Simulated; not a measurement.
**Structure optimisation: aluminium, A15**

The calculation used DFT, r2SCAN, plane waves (500 eV) with PAW, scalar-relativistic. (PAW data from PBE, frozen cores regenerated.)

k-point mesh 5×5×5, Fermi-Dirac smearing 0.1 eV, no spin polarisation. Cell and atoms relax.

Starting structure:

```cif
data_structure
_symmetry_space_group_name_H-M 'P 1'
_symmetry_Int_Tables_number 1
_cell_length_a 5.1022
_cell_length_b 5.1022
_cell_length_c 5.1022
_cell_angle_alpha 90.000
_cell_angle_beta 90.000
_cell_angle_gamma 90.000
_cell_volume 132.82
loop_
_atom_site_label
_atom_site_type_symbol
_atom_site_fract_x
_atom_site_fract_y
_atom_site_fract_z
_atom_site_occupancy
Al1 Al 0.00000 0.00000 0.00000 1
Al2 Al 0.50000 0.50000 0.50000 1
Al3 Al 0.25000 0.00000 0.50000 1
Al4 Al 0.75000 0.00000 0.50000 1
Al5 Al 0.50000 0.25000 0.00000 1
Al6 Al 0.50000 0.75000 0.00000 1
Al7 Al 0.00000 0.50000 0.25000 1
Al8 Al 0.00000 0.50000 0.75000 1
```

Problem. The pressure at the start is -1.5 GPa. By how much does the volume change?

Solution. From 16.60 to 16.31 Å³ per atom, -1.7 %. The final cell has a = 5.072 Å.

Problem. How much energy does the relaxation gain?

Solution. 1.4 meV per atom.

Run time: the r2SCAN relaxation behind this (8 atoms in its input) took 21 s of wall time on 2 threads (processor not recorded). The program was a development build.
